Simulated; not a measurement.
## Is this HfSi3O8 stable against decomposition?

Theory: DFT PBE, scalar-relativistic, plane waves, PAW. All cells share a 420 eV cutoff and Γ-centred k meshes spaced at most about 0.3 Å⁻¹ (2π included). No spin polarisation.

Energies over the elements count from the elements' standard structures at the same level (O₂ as a molecule), with no fitted energy shifts.

All energies are static (0 K, no zero-point motion). These runs have no spin–orbit coupling, which can matter for Hf.

The competitors are the elements and 10 reference phases of this chemical system (from databases or known types, among them Hf2Si, Hf3Si2, Hf5Si3, HfO2, HfSi, HfSi2, HfSiO4, Si3O), relaxed at the same level; some compounds that the Crystallography Open Database lists (SiO3) aren't among them, so the margin is a lower bound.

The candidate was reached from: a relaxed cell, shaken at random and relaxed again.

Space group C2 (No. 5). a = 7.531 Å, b = 7.669 Å, c = 7.592 Å, α = 90.00°, β = 90.05°, γ = 90.00°
```csv
atom,site,symmetry,x,y,z
Hf,2a,2,0.5000,0.5199,0.0000
Si,4c,1,0.2738,0.2503,0.2687
Si,2b,2,0.5000,0.9774,0.5000
O,4c,1,0.4253,0.3877,0.2063
O,4c,1,0.3881,0.8513,0.6316
O,4c,1,0.1931,0.1622,0.0898
O,4c,1,0.6406,0.0994,0.6063
```

Problem. Where does it stand against these competitors?

Solution. Not stable. Its formation energy is -2.880 eV/atom. The lowest competing mixture at this composition is this:

```json
{"phase": "SiO2", "space group": "I-42d (No. 122)", "source": "COD", "share of atoms": "0.5000", "ΔE_f (eV/atom)": "-2.786"}
{"phase": "HfSiO4", "space group": "I4_1/amd (No. 141)", "source": "COD", "share of atoms": "0.5000", "ΔE_f (eV/atom)": "-3.138"}
```

The mixture lies at -2.962 eV/atom, and the candidate lies at least 82 meV/atom above it. The candidate matches no cell in the subsets of the Crystallography Open Database and the Materials Project at hand. Checks: no imaginary mode at Γ (other wave vectors untested).
